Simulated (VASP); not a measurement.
# KF: optical spectrum of independent particles, by functional

KF, Fm-3m (no. 225), 2 atoms in the cell.

| Functional | ε at zero frequency, electronic | Refractive index at 633 nm | Refractive index at 1064 nm | Direct gap on the mesh (eV) | Time (s) |
|---|---|---|---|---|---|
| PBE | 2.05 | 1.44 | 1.44 | 6.17 | 11 |
| LDA | 2.12 | 1.47 | 1.46 | 5.80 | 8.3 |
| PBEsol | 2.08 | 1.45 | 1.45 | 6.03 | 9.3 |
| r2SCAN | 1.95 | 1.41 | 1.40 | 6.83 | 53 |
| TB-mBJ | 1.71 | 1.31 | 1.31 | 10.21 | 85 |
| SCAN | 1.96 | 1.41 | 1.40 | 6.75 | 64 |

Limits: The pull between electron and hole is left out; rows 1, 2, 3, 4, 6: the onset follows the functional's gap, which semilocal functionals usually make too small.

## Input of the first row

INCAR:
```
SYSTEM = KF
  PREC = Accurate
  ENCUT = 460
  ISMEAR = 0
  SIGMA = 0.02
  EDIFF = 1E-7
  LASPH = .True.
  KPAR = 4
  LWAVE = .True.
  LCHARG = .False.
  LOPTICS = .True.
  ALGO = Normal
  NBANDS = 24
  NEDOS = 2000
  CSHIFT = 0.1
  GGA = PE
```

KPOINTS:
```
k-points
0
Gamma
  12 12 12
```

POSCAR:
```
KF
1.0
    0.0000000000      2.6718500000      2.6718500000
    2.6718500000      0.0000000000      2.6718500000
    2.6718500000      2.6718500000      0.0000000000
K F
1 1
Direct
    0.0000000000      0.0000000000      0.0000000000
    0.5000000000      0.5000000000      0.5000000000
```

Commands:
```
cat potpaw_PBE.64/K_sv/POTCAR potpaw_PBE.64/F/POTCAR > POTCAR
mpirun -np 4 vasp_std > vasp.out
```

Changes of the last row against the first:
```
- GGA = PE
+ METAGGA = SCAN
+ LMIXTAU = True
```

VASP 6.6.1 took 11 s on 4 cores (Intel Xeon 6975P-C (Granite Rapids)), a shared host.
